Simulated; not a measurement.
**GeSe: a single-point run**

The task is a single-point run on GeSe. The structure is shown as the input types it. The cell is built on a prototype (rocksalt) and needn't be the phase found in nature.

Program: an electronic-structure code. Level of theory: density functional or hybrid calculation with the settings of its input, plane waves (as first typed). These are calculated values, not measurements.

7 further runs of the same task are left out: 1 for a known fault of the program, 6 that didn't finish.

### Step 1. The system as given

Symmetry: Fm-3m, No. 225, cubic system. The conventional cell has a = 5.622 Å, b = 5.622 Å, c = 5.622 Å, α = 90.00°, β = 90.00°, γ = 90.00°. Ge (site symmetry m-3m) has 6 Se at 2.81 Å as nearest neighbours. Se (site symmetry m-3m) is surrounded by 6 Ge at 2.81 Å.

Structure file:

```cif
data_structure
_symmetry_space_group_name_H-M 'Fm-3m'
_symmetry_Int_Tables_number 225
_cell_length_a 5.6218
_cell_length_b 5.6218
_cell_length_c 5.6218
_cell_angle_alpha 90.000
_cell_angle_beta 90.000
_cell_angle_gamma 90.000
_cell_volume 177.67
loop_
_atom_site_label
_atom_site_type_symbol
_atom_site_symmetry_multiplicity
_atom_site_Wyckoff_symbol
_atom_site_fract_x
_atom_site_fract_y
_atom_site_fract_z
_atom_site_occupancy
Ge1 Ge 4 a 0.00000 0.00000 0.00000 1
Se1 Se 4 b 0.50000 0.00000 0.00000 1
```

### Step 2. Input and run

input.yaml reads:

```yaml
crystal:
  lattice:
    - [0.0, 2.8108905625, 2.8108905625]
    - [2.8108905625, 0.0, 2.8108905625]
    - [2.8108905625, 2.8108905625, 0.0]
  atoms:
    - { symbol: Ge, position: [0.0, 0.0, 0.0] }
    - { symbol: Se, position: [0.5, 0.5, 0.5] }
kpoints:
  mp_grid: { grid: [0, 4, 4] }
hamiltonian:
  xc: pbesol
scf:
  occupations: { method: fermi_dirac, width: 0.02 }
  n_extra_bands: 4
output:
  forces: true
  stress: true
  eigenvalues: true
```

Started as:

```sh
$ dft run input.yaml --threads 4 --pin off --max-ram 3686MiB --backend cpu --events-out ev --progress --plain --runs-dir out
```

**Question.** How will this run end, and is anything wrong with its input?

Nothing was computed: the input was turned down at the start. Its message: «invalid value for `kpoints.mp_grid.grid`: each dimension must be in 1..=255»

The suspect setting: kpoints.mp_grid.grid is [0, 4, 4]. The k-point mesh is ill-defined.

What to do: set kpoints.mp_grid.grid to [6, 6, 6].
